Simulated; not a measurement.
**Energy ranking of TiBrF₄ structures**

Level of theory: DFT PBE, scalar-relativistic, plane waves, PAW. All cells share a 420 eV cutoff and Γ-centred k meshes spaced at most about 0.3 Å⁻¹ (about 0.25 or finer for metals, 2π included). Spin is collinear in cells that carry moments; the others ran without spin or lost their moments.

Energies over the elements count from the elements' standard structures at the same level (F₂ as a molecule), with no fitted energy shifts. The references include crystalline Br.

These are static total energies at zero pressure. Only the structures computed here compete, so a lower one can exist. No dispersion correction is applied, so the spacing and binding between layers, chains or molecules are poorly described (P4/mmm, P6/mmm, F-43m at 25.4 Å³/atom), and this can change margins and order among such cells. In such compounds of Ti a zero gap at this level may well be an artefact, since no Hubbard U is applied. In P4/mmm an odd number of electrons in the primitive cell allows no gap without spin; a larger cell or a magnetic state could open one. The reference form of Br is held partly by dispersion forces, which this level lacks. The magnetic state reached may not be the lowest.

Invented guesses were relaxed alike, and ends that match in structure, energy and magnetic state were merged. ΔE counts from the first row. Coordination counts Br or F atoms around Ti (for each partner element, those within 1.25 times its shortest distance or 1.15 times the sum of covalent radii, where it is the nearest in units of that sum or under 1.3; a plus sign parts groups by distance over the sum of covalent radii; the shortest distance is added where it exceeds 1.18 times the sum of covalent radii). The ends were matched against large subsets of the Crystallography Open Database and the Materials Project, so a missing match doesn't prove that a structure is unreported.

```csv
#,reached from,type and space group,atoms,Å³/atom,coordination,ΔE (meV/atom),gap on mesh (eV),moments,in databases
1,KAlF4 type (P4/mmm),P4/mmm (No. 123),6,23.4,Ti 6,0,0.00,none,no match
2,ZrTiB4 type (P6/mmm),P6/mmm (No. 191),6,16.8,Ti 12,1103,0.00,"parallel, 0.5 μB",no match
3,NdCdNi4 type (F-43m),F-43m (No. 216),6,11.5,Ti 4+12,1721,0.00,"opposed, 0.3 μB",no match
4,KClO4 type (F-43m),F-43m (No. 216),6,25.4,Ti 6 from 4.2 Å,2544,0.00,"parallel, 2.2 μB",no match
```

The lowest: Space group P4/mmm (No. 123), tetragonal, a = 3.879 Å, c = 9.321 Å. Around Ti lie 2 F at 1.78 Å and 4 F at 1.94 Å; Br has 4 Br at 3.88 Å and 8 F at 3.97 Å (long against covalent radii, as for large ions); F on a site of symmetry 4mm has 1 Ti at 1.78 Å, 4 F at 2.64 Å, 1 F at 3.57 Å, 4 F at 3.88 Å and 4 Br at 3.97 Å; F on a site of symmetry mmm is surrounded by 2 Ti at 1.94 Å. Its energy over the elements is −2.57 eV/atom. It lies below the elements, which doesn't yet make it stable against other compounds or structures. An observed structure of this formula, if there is one, may be missing.

```
Ti Br F
1.0
     3.87894    0.00000    0.00000
     0.00000    3.87894    0.00000
     0.00000    0.00000    9.32087
Ti Br F
1 1 4
Direct
  0.50000 0.50000 0.50000
  0.00000 0.00000 0.00000
  0.50000 0.50000 0.69149
  0.50000 0.50000 0.30851
  0.50000 0.00000 0.50000
  0.00000 0.50000 0.50000
```

The second: Space group P6/mmm (No. 191), hexagonal, a = 3.548 Å, c = 9.268 Å. Ti is surrounded by 12 F at 2.32 Å; around Br lie 6 Br at 3.55 Å (long against covalent radii, as for large ions); around F lie 3 F at 2.05 Å, 1 F at 2.19 Å and 3 Ti at 2.32 Å. Counting Br or F atoms around Ti, the first has Ti 6 and the second has Ti 12. Cells relaxed within their symmetry can be saddle points. Some candidate types were left out of the draw beforehand, so a known form may be missing.
